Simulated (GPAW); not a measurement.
AlO:

```xyz
2
Lattice="2.7692 0.0000 0.0000 0.0000 2.7692 0.0000 0.0000 0.0000 2.7692" Properties=species:S:1:pos:R:3 pbc="T T T"
Al    1.3846    1.3846    1.3846
O     0.0000    0.0000    0.0000
```

The cell was built by a generator and needn't be a form met in nature.

* Program: GPAW 26.7.0
* Task: relaxation of cell and atoms
* Functional: RPBE
* Potentials or basis: the program's PAW data sets (release 1.2.1) made for this functional
* Cutoff: 800 eV
* Basis: pw
* k mesh: 8 × 8 × 8
* Occupations: fermi-dirac, width 0.05 eV
* Spin: no spin polarisation

At the start: pressure 3.3 GPa; volume 10.62 Å³/atom.

Q: Where does the relaxation end?

A: Over 3 steps the energy falls by 2.8 meV/atom and the volume is 10.88 Å³/atom (+2.4 %); space group Pm-3m (No. 221, to 0.05 Å).

The path:
| step | energy change (eV) | largest force (eV/Å) | pressure (GPa) | volume (Å³) |
| --- | --- | --- | --- | --- |
| 1 | 0.0000 | 0.0000 | 3.27 | 21.24 |
| 2 | -0.0019 | 0.0000 | 2.63 | 21.33 |
| 3 | -0.0057 | 0.0000 | 0.06 | 21.75 |

Final structure:
```cif
data_structure
_symmetry_space_group_name_H-M 'P 1'
_symmetry_Int_Tables_number 1
_cell_length_a 2.7915
_cell_length_b 2.7915
_cell_length_c 2.7915
_cell_angle_alpha 90.000
_cell_angle_beta 90.000
_cell_angle_gamma 90.000
_cell_volume 21.75
loop_
_atom_site_label
_atom_site_type_symbol
_atom_site_fract_x
_atom_site_fract_y
_atom_site_fract_z
_atom_site_occupancy
Al1 Al 0.50000 0.50000 0.50000 1
O1 O 0.00000 0.00000 0.00000 1
```

Caveat: the real-space grid changes only in steps as the cell moves; an odd number of electrons without spin polarisation forces a metal; a magnetic or distorted state may lie lower.

Run time: the RPBE cell relaxation behind this (2 atoms in its input) took 17 s of wall time on one thread of Arm Neoverse V2. The host was shared with other jobs, which can slow a run.
